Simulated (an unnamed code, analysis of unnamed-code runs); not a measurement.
## Can an added electron hop between Cr atoms in NaCrF4 (P2_1/c)?

Aim: the energy barrier that a trapped electron meets when it moves from one Cr atom to another one nearby in NaCrF4 (P2_1/c). The model is a cell of 48 host atoms.

Program: the unnamed code. Level of theory: plane-wave PAW DFT, PBEsol+U; relaxation of all atoms of a supercell at fixed charge in a uniform background; PAW set soft_1. Results are calculated unless marked as measured.

### Step 1. The starting structure

The cell holds 48 atoms: 8 Na, 8 Cr and 32 F. Its edges and angles: a = 9.119 Å, b = 9.713 Å, c = 9.473 Å, α = 56.7°, β = 78.4°, γ = 60.3°. It derives from NaCrF4 (space group P2_1/c). Nearest the centre at fractional (0.621, 0.629, 0.371): F48 at 0.61 Å, Cr16 at 1.86 Å, Cr13 at 1.86 Å, F37 at 2.27 Å, F20 at 2.39 Å, F46 at 2.41 Å, F34 at 2.48 Å, F26 at 2.88 Å.

Hubbard terms: Cr d 4.5 eV. They were chosen, not fitted, to curb self-interaction in the shells named, the trial site's among them. The two sites are Cr16 and Cr13. The cell's shortest repeat is 9.1 Å. The host's moments were started antiferromagnetic in the unit cell, high spin; both sites carry the same spin direction.

### Step 2. The cell without the carrier

The neutral cell is relaxed first, from small random displacements, so that bond lengths and moments with the carrier can be set beside those of a relaxed cell without it.

Input file neutral.relax/input.yaml:

```yaml
crystal:
  lattice:
    - [-1.38301306, 5.32433628, 7.27320728]
    - [6.45199145, 0.0, 7.25991525]
    - [7.83500451, 5.32433628, -0.01329203]
  atoms:
    - { symbol: Na, position: [0.012868, 0.873786, 0.766097] }
    - { symbol: Na, position: [0.512868, 0.373786, 0.266097] }
    - { symbol: Na, position: [0.266097, 0.347249, 0.012868] }
    - { symbol: Na, position: [0.766097, 0.847249, 0.512868] }
    - { symbol: Na, position: [0.487132, 0.626214, 0.733903] }
    - { symbol: Na, position: [0.987132, 0.126214, 0.233903] }
    - { symbol: Na, position: [0.233903, 0.152751, 0.487132] }
    - { symbol: Na, position: [0.733903, 0.652751, 0.987132] }
    - { symbol: Cr, position: [0.063562, 0.638176, 0.194139], spin: 3.0 }
    - { symbol: Cr, position: [0.563562, 0.138176, 0.694139], spin: 3.0 }
    - { symbol: Cr, position: [0.194139, 0.604123, 0.563562], spin: 3.0 }
    - { symbol: Cr, position: [0.694139, 0.104123, 0.063562], spin: 3.0 }
    - { symbol: Cr, position: [0.436438, 0.861824, 0.305861], spin: -3.0 }
    - { symbol: Cr, position: [0.936438, 0.361824, 0.805861], spin: -3.0 }
    - { symbol: Cr, position: [0.305861, 0.895877, 0.936438], spin: -3.0 }
    - { symbol: Cr, position: [0.805861, 0.395877, 0.436438], spin: -3.0 }
    - { symbol: F, position: [0.475657, 0.649199, 0.047171] }
    - { symbol: F, position: [0.975657, 0.149199, 0.547171] }
    - { symbol: F, position: [0.047171, 0.327973, 0.975657] }
    - { symbol: F, position: [0.547171, 0.827973, 0.475657] }
    - { symbol: F, position: [0.024343, 0.850801, 0.452829] }
    - { symbol: F, position: [0.524343, 0.350801, 0.952829] }
    - { symbol: F, position: [0.452829, 0.172027, 0.524343] }
    - { symbol: F, position: [0.952829, 0.672027, 0.024343] }
    - { symbol: F, position: [0.304846, 0.882709, 0.745627] }
    - { symbol: F, position: [0.804846, 0.382709, 0.245627] }
    - { symbol: F, position: [0.245627, 0.066818, 0.304846] }
    - { symbol: F, position: [0.745627, 0.566818, 0.804846] }
    - { symbol: F, position: [0.195154, 0.617291, 0.754373] }
    - { symbol: F, position: [0.695154, 0.117291, 0.254373] }
    - { symbol: F, position: [0.254373, 0.433182, 0.195154] }
    - { symbol: F, position: [0.754373, 0.933182, 0.695154] }
    - { symbol: F, position: [0.128762, 0.821849, 0.010663] }
    - { symbol: F, position: [0.628762, 0.321849, 0.510663] }
    - { symbol: F, position: [0.010663, 0.538726, 0.628762] }
    - { symbol: F, position: [0.510663, 0.038726, 0.128762] }
    - { symbol: F, position: [0.371238, 0.678151, 0.489337] }
    - { symbol: F, position: [0.871238, 0.178151, 0.989337] }
    - { symbol: F, position: [0.489337, 0.961274, 0.871238] }
    - { symbol: F, position: [0.989337, 0.461274, 0.371238] }
    - { symbol: F, position: [0.203096, 0.59216, 0.363232] }
    - { symbol: F, position: [0.703096, 0.09216, 0.863232] }
    - { symbol: F, position: [0.363232, 0.341513, 0.703096] }
    - { symbol: F, position: [0.863232, 0.841513, 0.203096] }
    - { symbol: F, position: [0.296904, 0.90784, 0.136768] }
    - { symbol: F, position: [0.796904, 0.40784, 0.636768] }
    - { symbol: F, position: [0.136768, 0.158487, 0.796904] }
    - { symbol: F, position: [0.636768, 0.658487, 0.296904] }
basis:
  ecutwfc: 420
  xc_grid: 2
hamiltonian:
  xc: pbesol
  hubbard:
    sites: [{ species: Cr, l: d, u_eff: 4.5 }]
    projectors: ortho-atomic
  pseudopotentials: { kind: paw, paw: { folder: soft_1 }, xc_functional: pbe }
kpoints:
  mp_grid: { grid: [1, 1, 1] }
magnetization:
  spin_polarized: true
  initial_magnetization: 0
  spin_locking: { lock_magnetization: hard }
scf:
  occupations: { method: fermi_dirac, width: 0.01 }
  max_iter: 120
  lower_state_search: "off"
output:
  forces: true
relax:
  f_tol: 0.02
  max_steps: 70
  random_displacement: { amplitude: 0.04, seed: 1171 }
checkpoint:
  write: "../neutral.relax.run"
  compress: false
  write_wavefunctions: true
  write_every: 100000
```

The run is started by

```console
$ dft run input.yaml --threads 4 --pin off --max-ram 9420MiB --backend cpu --events-out ev --progress --plain --runs-dir out
```

Numbers of over 12 decimals in the logs are rounded to 6 here.

Output:

```text
[... repeated set-up lines and file paths are left out, and long positions are rounded to six places ...]
Engine: dft, aarch64-unknown-linux-gnu
Pseudopotentials: kind: paw
Pseudopotential: Na, paw, valence charge 9, recommended cutoff 420 eV (normal), soft_1/Na.paw
Pseudopotential: Cr, paw, valence charge 14, recommended cutoff 420 eV (normal), soft_1/Cr.paw
Pseudopotential: F, paw, valence charge 7, recommended cutoff 420 eV (normal), soft_1/F.paw
Functional definition: PBEsol
  exchange = pbesol_x
  correlation = pbesol_c
Crystal: 48 atoms, lattice volume = 606.625 Å³
Basis set: ecut = 420 eV, 11847 PW (Γ), exchange–correlation on 128×144×128 points (8 copies of the dense FFT grid, shifted against one another)
Bands: 252, of which v1, the nominal top of the filled ones, is band 204 counted from 1 (203 counted from 0)
Symmetry: 1 space group operations
k-points: 1
Non-local potential: Na, projectors of the file, l = 0: 3, l = 1: 2, l = 2: 1
Non-local potential: Cr, projectors of the file, l = 0: 3, l = 1: 2, l = 2: 3, l = 3: 1
Non-local potential: F, projectors of the file, l = 0: 2, l = 1: 2, l = 2: 1
PAW form: soft (Blöchl's): semilocal exchange-correlation on the pseudo side does not see the compensation charge
PAW frozen core: Na, regenerated for the run's functional, and the local potential with it (the file was generated under x = pbe(κ = 0.804, μ = 0.219515), c = pbe(β = 0.066725))
PAW frozen core: Cr, regenerated for the run's functional, and the local potential with it (the file was generated under x = pbe(κ = 0.804, μ = 0.219515), c = pbe(β = 0.066725))
[...]
[... 1 atom left out ...]
  atom  36  F      0.00236139    -0.00190082    -0.00256951
  atom  37  F     -0.00265326    -0.00085120    -0.00511020
  [... 2 atoms left out ...]
  atom  40  F      0.00103566    -0.00084007     0.00569908
  [... 5 atoms left out ...]
  atom  46  F     -0.00022141    -0.00365966     0.00022885
  [... 1 atom left out ...]
  atom  48  F      0.00723998    -0.00256217     0.00537957
  max |Σ_I F_I| component: 2.60e-4 eV/Å
--- Band table (eV) ---
  k-point 0 ↑: bands = ["-69.2435", "-69.2432", "-69.2402", "-69.2387", [... 244 left out ...] "14.1840", "14.3992", "15.1399", "15.1431"]
  k-point 0 ↓: bands = ["-69.2427", "-69.2413", "-69.2407", "-69.2373", [... 244 left out ...] "14.1843", "14.3996", "15.1363", "15.1410"]
Occupation matrices written to <dir>
--- Relaxed structure (4 steps of the walk, 4 accepted, 0 SCFs on fresh bases) ---
  F+E_penalty+E_count = -64236.36336192 eV   max|allowed force component| = 1.016e-2 eV/Å
  atoms:
    - { symbol: Na, position: [0.012247, 0.874107, 0.765425] }
    - { symbol: Na, position: [0.513016, 0.373801, 0.265082] }
    [... 10 atoms left out ...]
    - { symbol: Cr, position: [0.436091, 0.862786, 0.304473] }
    [... 2 atoms left out ...]
    - { symbol: Cr, position: [0.805226, 0.396158, 0.435359] }
    [... 3 atoms left out ...]
    - { symbol: F, position: [0.547222, 0.829012, 0.474104] }
    [... 5 atoms left out ...]
    - { symbol: F, position: [0.804039, 0.382941, 0.244398] }
    [... 7 atoms left out ...]
    - { symbol: F, position: [0.628086, 0.322071, 0.509073] }
    [... 1 atom left out ...]
    - { symbol: F, position: [0.510109, 0.039866, 0.126855] }
    - { symbol: F, position: [0.371074, 0.679098, 0.488602] }
    [... 2 atoms left out ...]
    - { symbol: F, position: [0.988904, 0.461406, 0.370821] }
    [... 5 atoms left out ...]
    - { symbol: F, position: [0.796260, 0.407948, 0.636005] }
    [... 1 atom left out ...]
    - { symbol: F, position: [0.636333, 0.658931, 0.295593] }
[key lines of the parts left out:]
SCF converged after 5 iterations
Magnetization: 0.0000 μB (204.0000 up, 204.0000 down)
Free energy (F): -64236.363362 eV
Fermi energy:    4.399236 (↑ 4.399217, ↓ 4.399259) eV
```

The job ended after 56 s (4 threads of Arm Neoverse N1, shared host; peak memory 1.2 GiB; 3.5 min of CPU time).

The largest displacement from an ideal site is 0.014 Å.

### Step 3. The electron on the first site

The nearest neighbour or neighbours of the site start displaced and the site's starting moment is changed by the carrier's spin, since a carrier doesn't trap itself in the undistorted lattice.

Input file A.relax/input.yaml:

```yaml
crystal:
  lattice:
    - [-1.38301306, 5.32433628, 7.27320728]
    - [6.45199145, 0.0, 7.25991525]
    - [7.83500451, 5.32433628, -0.01329203]
  atoms:
    - { symbol: Na, position: [0.012247, 0.874107, 0.765425] }
    - { symbol: Na, position: [0.513016, 0.373801, 0.265082] }
    - { symbol: Na, position: [0.265241, 0.348153, 0.012821] }
    - { symbol: Na, position: [0.765251, 0.848789, 0.512294] }
    - { symbol: Na, position: [0.486302, 0.627751, 0.733079] }
    - { symbol: Na, position: [0.986813, 0.126979, 0.232459] }
    - { symbol: Na, position: [0.233275, 0.153519, 0.485669] }
    - { symbol: Na, position: [0.733017, 0.653374, 0.986362] }
    - { symbol: Cr, position: [0.063059, 0.638475, 0.193374], spin: 3.0 }
    - { symbol: Cr, position: [0.562939, 0.138413, 0.693262], spin: 3.0 }
    - { symbol: Cr, position: [0.193598, 0.605331, 0.562634], spin: 3.0 }
    - { symbol: Cr, position: [0.693663, 0.10522, 0.062249], spin: 3.0 }
    - { symbol: Cr, position: [0.436091, 0.862786, 0.304473], spin: -3.0 }
    - { symbol: Cr, position: [0.935814, 0.363043, 0.804445], spin: -3.0 }
    - { symbol: Cr, position: [0.305013, 0.896534, 0.935282], spin: -3.0 }
    - { symbol: Cr, position: [0.805226, 0.396158, 0.435359], spin: -4.0 }
    - { symbol: F, position: [0.474634, 0.649506, 0.04578] }
    - { symbol: F, position: [0.985926, 0.133352, 0.553159] }
    - { symbol: F, position: [0.04706, 0.328942, 0.974197] }
    - { symbol: F, position: [0.547222, 0.829012, 0.474104] }
    - { symbol: F, position: [0.023857, 0.852354, 0.452305] }
    - { symbol: F, position: [0.523884, 0.35217, 0.951913] }
    - { symbol: F, position: [0.452856, 0.171122, 0.523623] }
    - { symbol: F, position: [0.952892, 0.671209, 0.023756] }
    - { symbol: F, position: [0.303721, 0.883848, 0.74412] }
    - { symbol: F, position: [0.803873, 0.382258, 0.232168] }
    - { symbol: F, position: [0.245461, 0.068647, 0.302605] }
    - { symbol: F, position: [0.744992, 0.568401, 0.803292] }
    - { symbol: F, position: [0.195602, 0.617972, 0.753689] }
    - { symbol: F, position: [0.69545, 0.117916, 0.253333] }
    - { symbol: F, position: [0.25419, 0.43259, 0.195756] }
    - { symbol: F, position: [0.753989, 0.932391, 0.695706] }
    - { symbol: F, position: [0.127648, 0.822631, 0.009123] }
    - { symbol: F, position: [0.616999, 0.317622, 0.513587] }
    - { symbol: F, position: [0.009601, 0.54051, 0.627064] }
    - { symbol: F, position: [0.510109, 0.039866, 0.126855] }
    - { symbol: F, position: [0.371074, 0.679098, 0.488602] }
    - { symbol: F, position: [0.871194, 0.178859, 0.988331] }
    - { symbol: F, position: [0.488849, 0.961485, 0.870907] }
    - { symbol: F, position: [1.000315, 0.465257, 0.367111] }
    - { symbol: F, position: [0.202129, 0.594163, 0.361708] }
    - { symbol: F, position: [0.702392, 0.093887, 0.861422] }
    - { symbol: F, position: [0.362183, 0.342261, 0.701471] }
    - { symbol: F, position: [0.862104, 0.842221, 0.201444] }
    - { symbol: F, position: [0.296234, 0.907908, 0.136125] }
    - { symbol: F, position: [0.795676, 0.408555, 0.64842] }
    - { symbol: F, position: [0.13645, 0.15959, 0.795574] }
    - { symbol: F, position: [0.626158, 0.675033, 0.287175] }
total_charge: -1
basis:
  ecutwfc: 420
  xc_grid: 2
hamiltonian:
  xc: pbesol
  hubbard:
    sites: [{ species: Cr, l: d, u_eff: 4.5 }]
    projectors: ortho-atomic
  pseudopotentials: { kind: paw, paw: { folder: soft_1 }, xc_functional: pbe }
kpoints:
  mp_grid: { grid: [1, 1, 1] }
magnetization:
  spin_polarized: true
  initial_magnetization: -1
  spin_locking: { lock_magnetization: hard }
scf:
  occupations: { method: fermi_dirac, width: 0.01 }
  max_iter: 120
  lower_state_search: "off"
output:
  forces: true
relax:
  f_tol: 0.015
  max_steps: 70
  escape_saddle: false
checkpoint:
  write: "../A.relax.run"
  compress: false
  write_wavefunctions: true
  write_every: 100000
```

Output:

```text
[...]
Crystal: 48 atoms, lattice volume = 606.625 Å³
Basis set: ecut = 420 eV, 11847 PW (Γ), exchange–correlation on 128×144×128 points (8 copies of the dense FFT grid, shifted against one another)
Bands: 253, of which v1, the nominal top of the filled ones, is band 205 counted from 1 (204 counted from 0)
Symmetry: 1 space group operations
[...]
k-points: 1
[...]
Starting moments: Σ|m| = 25 μB on 8 of 48 sites
[...]
SCF iter   1: F=—  HF=-64254.747396 eV  |F-HF|=—  |Δ(HF+E_count)|=         —  Δρ=1.00e-1 (↑9.95e-2 ↓1.00e-1)  dr2=1.98e2  dr2_m=3.70e0  M=-1.000 μB ∫|m|=31.283 μB  β_m=0.30  ethr=3.10e-3  ⟨swp⟩=6.0  Hψ=1657  notcnv=0  defer=47
[...]
SCF iter  15: F=-64230.236698 eV  HF=-64230.236701 eV  |F-HF|=2.69e-6  |Δ(HF+E_count)|=   1.31e-5  Δρ=2.50e-5 (↑1.66e-5 ↓2.50e-5)  dr2=5.30e-6  dr2_m=6.26e-7  M=-1.000 μB ∫|m|=25.976 μB  ethr=1.38e-9  ⟨swp⟩=3.5  Hψ=1330  notcnv=0
SCF 1 converged in 15 iterations: F = -64230.236698 eV  dr2 = 5.30e-6
[...]
relax step   1: F+E_penalty+E_count = -64230.23669826 eV  Δ(F+E_penalty+E_count) = +0.000e0 eV  max|allowed force component| = 7.159e-1 eV/Å  Δτ_max = 0.0000 Å  (15 SCF iters, dr2 threshold 5.63e-6 eV, accepted)
[...]
relax step   2: F+E_penalty+E_count = -64230.40436303 eV  Δ(F+E_penalty+E_count) = -1.677e-1 eV  max|allowed force component| = 4.064e-1 eV/Å  Δτ_max = 0.0488 Å  (6 SCF iters, dr2 threshold 3.20e-5 eV, accepted)
relax step   3: F+E_penalty+E_count = -64230.55000665 eV  Δ(F+E_penalty+E_count) = -1.456e-1 eV  max|allowed force component| = 1.196e-1 eV/Å  Δτ_max = 0.1401 Å  (9 SCF iters, dr2 threshold 1.03e-5 eV, accepted)
relax step   4: F+E_penalty+E_count = -64230.56220948 eV  Δ(F+E_penalty+E_count) = -1.220e-2 eV  max|allowed force component| = 3.761e-2 eV/Å  Δτ_max = 0.0292 Å  (7 SCF iters, dr2 threshold 1.24e-6 eV, accepted)
relax step   5: F+E_penalty+E_count = -64230.56486977 eV  Δ(F+E_penalty+E_count) = -2.660e-3 eV  max|allowed force component| = 1.820e-2 eV/Å  Δτ_max = 0.0154 Å  (9 SCF iters, accepted)
SCF iter   1: F=—  HF=-64230.565710 eV  |F-HF|=—  |Δ(HF+E_count)|=         —  Δρ=6.54e-4 (↑6.48e-4 ↓6.54e-4)  dr2=3.60e-3  dr2_m=3.11e-4  M=-1.000 μB ∫|m|=26.117 μB  β_m=0.30  ethr=8.43e-6  ⟨swp⟩=5.0  Hψ=1068  notcnv=0  defer=83
[...]
SCF iter   8: F=-64230.565636 eV  HF=-64230.565636 eV  |F-HF|=2.67e-8  |Δ(HF+E_count)|=   2.68e-7  Δρ=2.69e-6 (↑1.96e-6 ↓2.69e-6)  dr2=7.17e-8  dr2_m=5.58e-9  M=-1.000 μB ∫|m|=26.117 μB  ethr=2.44e-11  ⟨swp⟩=3.0  Hψ=1331  notcnv=0
SCF 6 converged in 8 iterations: F = -64230.565636 eV  dr2 = 7.17e-8
relax step   6: F+E_penalty+E_count = -64230.56563623 eV  Δ(F+E_penalty+E_count) = -7.665e-4 eV  max|allowed force component| = 1.383e-2 eV/Å  Δτ_max = 0.0112 Å  (8 SCF iters, accepted)
NSCF: frozen V_eff on 1 k-points
[...]
SCF converged after 8 iterations
Stability checked in part: among states of this total moment the steps that led to this state did not find it unstable. No probe was made; neither looks for a lower state of another moment (fixed_total_moment; see scf.lower_state_search)
Magnetization: -1.0000 μB (204.0000 up, 205.0000 down)
Absolute magnetization: 26.1797 μB (∫|ρ↑−ρ↓|, with the PAW one-centre terms)
[...]
Per-site moments (μB) at R_I (Å): [(0.000244993, 0.894928), (0.000473108, 0.911962), (0.000342409, 0.906219), [... 45 left out ...]
Free energy (F): -64230.565636 eV
[...]
Internal energy: -64230.565636 eV  (E = F + TS)
E sigma→0 (E₀):  -64230.565636 eV
Fermi energy:    5.694903 (↑ 4.391552, ↓ 5.719990) eV
[...]
--- Forces (eV/Å), atoms counted from 1 ---
  atom   1  Na     0.00263325    -0.00047099    -0.00255807
  atom   2  Na     0.00164375     0.00289594    -0.00314511
  [... 10 atoms left out ...]
  atom  13  Cr    -0.00630225     0.00279679     0.00565621
  [... 2 atoms left out ...]
  atom  16  Cr    -0.00585189    -0.00186180    -0.00248749
  [... 3 atoms left out ...]
  atom  20  F      0.00401415     0.00185386    -0.00149345
  [... 5 atoms left out ...]
  atom  26  F      0.00081837    -0.00002447     0.00419042
  [... 7 atoms left out ...]
  atom  34  F     -0.00019201     0.00327140     0.00419037
  [... 1 atom left out ...]
  atom  36  F     -0.00077894    -0.00108875     0.00059056
  atom  37  F     -0.00006559    -0.00242254    -0.00170440
  [... 2 atoms left out ...]
  atom  40  F      0.00138698    -0.00445966    -0.00580525
  [... 5 atoms left out ...]
  atom  46  F     -0.00729066    -0.00082320    -0.00071592
  [... 1 atom left out ...]
  atom  48  F     -0.00154666     0.00283103    -0.00278421
  max |Σ_I F_I| component: 1.44e-4 eV/Å
--- Band table (eV) ---
[...]
Occupation matrices written to <dir>
--- Relaxed structure (6 steps of the walk, 6 accepted, 0 SCFs on fresh bases) ---
  F+E_penalty+E_count = -64230.56563623 eV   max|allowed force component| = 1.383e-2 eV/Å
  atoms:
    - { symbol: Na, position: [0.003278, 0.878952, 0.764069] }
    - { symbol: Na, position: [0.523351, 0.368515, 0.271730] }
    [... 10 atoms left out ...]
    - { symbol: Cr, position: [0.435848, 0.865220, 0.300216] }
    [... 2 atoms left out ...]
    - { symbol: Cr, position: [0.803906, 0.398707, 0.428104] }
    [... 3 atoms left out ...]
    - { symbol: F, position: [0.553715, 0.825696, 0.469431] }
    [... 5 atoms left out ...]
    - { symbol: F, position: [0.786446, 0.380819, 0.232672] }
    [... 7 atoms left out ...]
    - { symbol: F, position: [0.598083, 0.323360, 0.514013] }
    [... 1 atom left out ...]
    - { symbol: F, position: [0.508203, 0.044081, 0.121882] }
    - { symbol: F, position: [0.371328, 0.681912, 0.489523] }
    [... 2 atoms left out ...]
    - { symbol: F, position: [1.024079, 0.456040, 0.377975] }
    [... 5 atoms left out ...]
    - { symbol: F, position: [0.799839, 0.407944, 0.642557] }
    [... 1 atom left out ...]
    - { symbol: F, position: [0.628754, 0.671971, 0.279792] }
```

The job ended after 93 s (4 threads; peak memory 1.2 GiB; 6 min of CPU time).

Step by step:

```tsv
step	energy less that of the first step (eV)	largest force component (eV/Å)
1	0.0000	0.7159
2	-0.1677	0.4064
3	-0.3133	0.1196
4	-0.3255	0.0376
5	-0.3282	0.0182
6	-0.3289	0.0138
```

The atoms that moved most (Å):

```tsv
atom	dx	dy	dz	length
F40	-0.007	0.184	0.106	0.213
F31	-0.060	-0.001	0.183	0.192
F26	0.019	-0.090	-0.137	0.165
F23	0.021	0.003	-0.160	0.162
F34	0.067	-0.098	-0.096	0.153
F18	-0.079	-0.113	-0.010	0.139
F41	-0.003	0.020	0.128	0.130
Na7	0.060	-0.022	-0.092	0.112
```

The moves above count from the input, in which the site's nearest neighbours were already displaced; the distances below compare with the cell without the carrier.

Distances from Cr16 without and with the electron:

```tsv
atom	without (Å)	with (Å)
F18	1.86	1.96
F26	1.88	2.00
F34	1.94	2.19
F40	1.95	2.24
F46	1.95	2.07
F48	1.96	2.05
```

The largest changes of the moments are -0.69 μB on Cr16, -0.02 μB on Cr10 and -0.02 μB on Cr14. The largest part sits on the chosen site.

(Continued in part 2 of 2.)

[Logs are printed without paths, hosts, clocks, repeated set-up lines and the standing remarks that a program may print on its own settings, such as how far it seeks lower states.]

[Hosts, paths, dates, database ids (printed as entryN), source tags and the programs' standing remarks are cut or masked in the printed files.]
